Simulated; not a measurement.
**Os3Rh: rattling a relaxed structure**

Theory: DFT PBE, scalar-relativistic, plane waves, PAW. Plane waves to 420 eV, a k mesh through Γ of 12×12×12 on the computed 4-atom cell and Gaussian smearing (0.10 eV); no spin polarisation.

The cell below (4 atoms, Pm-3m (No. 221)) is relaxed within its symmetry. It is a trial structure, and others of Os3Rh can lie lower.

```
CELL_PARAMETERS angstrom
3.84464 0.00000 0.00000
0.00000 3.84464 0.00000
0.00000 0.00000 3.84464
ATOMIC_POSITIONS crystal
Os 0.00000 0.50000 0.50000
Os 0.50000 0.00000 0.50000
Os 0.50000 0.50000 0.00000
Rh 0.00000 0.00000 0.00000
```

For the test a repeat of it with 8 atoms was strained at random by about 1.5 %, the atoms were moved at random (σ = 0.10 Å), and all was relaxed without symmetry on a coarse k mesh with 0.1 eV smearing.

The k mesh leaves about 4 meV/atom of noise in metals. Spin–orbit coupling is left out.

Problem. What happens?

Solution. It returns to Pm-3m (No. 221), within 1 meV/atom of the start's energy. So it is a local minimum, stable against the distortions that fit this cell and this draw; softer or longer ones aren't excluded.

Cost: 3 runs of about 5.3 core-minutes in all, on Intel Xeon Platinum 8488C (Sapphire Rapids) (shared hosts).